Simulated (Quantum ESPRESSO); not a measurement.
Crystal: TePd.

```
Pd Te
1.0
     4.51725    0.00000    0.00000
     0.00000    4.51725    0.00000
     0.00000    0.00000    6.61412
Pd Te
2 2
Direct
  0.00000 0.00000 0.00000
  0.50000 0.50000 0.00000
  0.50000 0.00000 0.26700
  0.00000 0.50000 0.73300
```

The cell was built by a generator and needn't be a form met in nature.

Base run:

```yaml
Program: Quantum ESPRESSO 7.5
Functional: RPBE
Potentials_or_basis: unnamed-code NC SR PBE
Cutoff: 1116 eV
Density_cutoff: 4463 eV
k_mesh: 4 × 4 × 3
Occupations: gaussian, width 0.05 eV
Spin: collinear spin, ferromagnetic start
Starting_moments: "[2.0, 2.0, 0.0, 0.0] μB"
Hubbard_terms: Pd d U = 2 eV
```

Its results: band gap on the k mesh none (metal or under the smearing width); pressure -7.3 GPa; net moment 0.23 μB per cell; largest force 1.385 eV/Å.

Problem. After a change of settings the same cell gave: band gap on the k mesh none (metal or under the smearing width); pressure -13.0 GPa; net moment 0.02 μB per cell; largest force 2.049 eV/Å. Which change was it?
A. functional from RPBE to revPBE
B. functional from RPBE to PW91
C. functional from RPBE to LDA
D. functional from RPBE to PBEsol

Solution. C.

LDA binds more tightly than RPBE, so the same cell stands under less pressure.

Caveats: the potentials were made for another functional, which shifts forces and pressure; the U is typed as a test and isn't derived for this compound; this functional lacks dispersion, which binds the layers, so the pressure and a relaxed spacing across them are unreliable (some runs).

Runs at the PBE level aren't shown here.

Wall times with 4 atoms in the input: LDA+U single point, 2.6 min; revPBE+U single point, 2.6 min; PW91+U single point, 2.9 min; RPBE+U single point, 3.1 min; PBEsol+U single point, 3.1 min. They ran on 2 MPI ranks of Arm Neoverse V2. Each time covers all that its run computed. The hosts were shared with other jobs.
